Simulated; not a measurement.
An ordered 4-atom cell of Al2SbP on the zincblende lattice was relaxed with r2SCAN, strained in 2 ways (changes of length per length), its atoms relaxed again with r2SCAN, and run with r2SCAN in a plane-wave code. Simulation only: spin-unpolarised, and no claim that this is the phase found in nature.

Xy shear, engineering strain (angle) +4.07 %. Input:
```yaml
crystal:
  lattice:
    - [4.1137897787, 0.083715622, 0.0]
    - [0.083715622, 4.1137897787, 0.0]
    - [0.0, 0.0, 5.832621801]
  atoms:
    - { symbol: P, position: [0.0, 0.0, 0.0] }
    - { symbol: Al, position: [0.0, 0.5, 0.7775894587] }
    - { symbol: Sb, position: [0.5, 0.5, 0.5] }
    - { symbol: Al, position: [0.5, 0.0, 0.2224105413] }
kpoints:
  mp_grid: { grid: [6, 6, 4] }
  band_path:
    path:
      - [0.0, 0.0, 0.0]
      - [0.0, 0.5, 0.0]
      - [0.5, 0.5, 0.0]
      - [0.0, 0.0, 0.5]
      - [0.0, 0.5, 0.5]
      - [0.5, 0.5, 0.5]
    npoints: 1
hamiltonian:
  xc: r2scan
scf:
  occupations: { method: fixed }
  n_extra_bands: 5
output:
  forces: true
  stress: true
  eigenvalues: true
```

Main results, then levels in eV from the Fermi energy at the points of the path (names of the unstrained zone, bands numbered from 0):
```
Crystal: 4 atoms, lattice volume = 98.666 Å³
Basis set: ecut = 500 eV, 2505 PW (Γ)
Symmetry: 4 space group operations
Space group: C222 (ITA 21)
k-points: 39 of 144 (time reversal used)
Free energy (F): -8340.810953 eV
Fermi energy:    5.930155 eV
--- Stress (GPa, compression-positive) ---
       -0.056139      -1.151474       0.000000
       -1.151474      -0.056139       0.000000
        0.000000       0.000000       0.079302
  P = ⅓ Tr σ = -0.0110 GPa (-0.110 kbar)
```
```tsv
point	band_8	band_9	band_10	band_11	band_12	band_13	band_14	band_15
Γ	-2.897	-2.873	-0.417	-0.182	0.000	0.886	1.723	3.003
X	-4.752	-3.272	-3.235	-2.176	-0.492	2.495	3.593	4.934
M	-5.844	-2.885	-2.718	-2.451	-2.286	0.870	1.685	1.750
Z	-3.302	-2.590	-2.520	-0.976	-0.959	1.889	2.048	3.671
R	-5.726	-2.165	-1.319	-1.206	-0.313	1.486	2.464	3.836
A	-5.625	-3.568	-3.460	-3.245	-3.213	4.024	4.153	4.887
```

The r2SCAN gap is indirect, 0.87 eV (Γ to M), below the direct gap of 0.89 eV at Γ. Least and direct gap differ so little that the kind isn't settled. The mean stress is close to zero (-0.01 GPa).

Isotropic -1.3 % on every length. These blocks change:
```yaml
crystal:
  lattice:
    - [4.0603105116, 0.0, 0.0]
    - [0.0, 4.0603105116, 0.0]
    - [0.0, 0.0, 5.7567977176]
  atoms:
    - { symbol: P, position: [0.0, 0.0, 0.0] }
    - { symbol: Al, position: [0.0, 0.5, 0.7783216278] }
    - { symbol: Sb, position: [0.5, 0.5, 0.5] }
    - { symbol: Al, position: [0.5, 0.0, 0.2216783722] }
```

```
Crystal: 4 atoms, lattice volume = 94.907 Å³
Basis set: ecut = 500 eV, 2445 PW (Γ)
Symmetry: 8 space group operations
Space group: P-4m2 (ITA 115)
k-points: 30 of 144 (time reversal used)
Free energy (F): -8340.791396 eV
Fermi energy:    6.270992 eV
--- Stress (GPa, compression-positive) ---
        2.977172       0.000000       0.000000
        0.000000       2.977172       0.000000
        0.000000       0.000000       2.962998
  P = ⅓ Tr σ = 2.9724 GPa (29.724 kbar)
```
```tsv
point	band_8	band_9	band_10	band_11	band_12	band_13	band_14	band_15
Γ	-2.933	-2.933	-0.355	0.000	0.000	0.935	1.767	3.386
X	-4.768	-3.320	-3.299	-2.191	-0.407	2.618	3.695	5.265
M	-6.053	-2.895	-2.606	-2.606	-2.328	0.864	1.750	1.922
Z	-3.267	-2.594	-2.594	-0.923	-0.923	1.958	2.092	3.829
R	-5.822	-2.156	-1.268	-1.189	-0.237	1.707	2.719	3.952
A	-5.729	-3.600	-3.600	-3.315	-3.290	4.119	4.261	5.293
```

r2SCAN gives an indirect gap of 0.86 eV, from Γ to M; the least direct gap is 0.93 eV at Γ. The mean pressure is +2.97 GPa (compression positive), so r2SCAN would enlarge the cell's volume.

No spin-orbit coupling is included; it can move band edges with weight on the heavy atoms by tenths of an eV.

Run times: of two timed runs behind this (r2SCAN single point; inputs of 4 atoms), the shorter took 5 s of wall time and the longer 6.2 s, on 4 threads (processor not recorded). The program was a development build.
